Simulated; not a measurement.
GaN: computed properties

Level of theory: DFT PBE, scalar-relativistic, plane waves, PAW.

Cutoff 420 eV; k points 12×12×4 on the computed 6-atom cell (Γ-centred); Gaussian smearing, width 0.02 eV; no spin polarisation.

The structure is relaxed at this level of theory with its symmetry kept, and needn't be the ground state of this composition.

Space group P6_422 (No. 181). a = 3.164 Å, b = 3.164 Å, c = 7.439 Å, α = 90.00°, β = 90.00°, γ = 120.00°
| atom | site | symmetry | x | y | z |
| --- | --- | --- | --- | --- | --- |
| Ga | 3c | 222 | 0.0000 | 0.5000 | 0.3333 |
| N | 3d | 222 | 0.5000 | 0.5000 | 0.1667 |

(1) Formation energy from the elements' standard states (uncorrected)?

(2) Kohn–Sham band gap?

(3) Orbital (Löwdin) character of the top 1 eV of the valence band?

(4) Orbital (Löwdin) character of the lowest 1 eV of the conduction band?

(5) Bader charge by site (e)?

Results:

(1) -0.070 eV/atom.

(2) 1.20 eV.

(3) N 2p 87 %, Ga 4p 9 %.

(4) N 2s 37 %, Ga 4s 34 %, N 2p 21 %.

(5) Ga (3 in the cell) 1.52, N (3 in the cell) -1.52.

The cell was found from a structure generator's guess, not taken from experiment. Kohn–Sham gaps at this level usually fall short of measured ones. Löwdin shares on free-atom orbitals overweight diffuse shells in the empty bands.

Wall times with 6 atoms in the input, where recorded: PBE cell relaxation, 48 s; PBE single point, 2 min. They ran on one thread of Arm Neoverse V1. Launch command: `dft run input.yaml --threads 1 --pin off --max-ram 2560MiB --backend cpu --events-out ev --progress --plain --runs-dir out`. The times give a sense of scale, and aren't a controlled comparison. The hosts were shared with other jobs. The program was a development build.
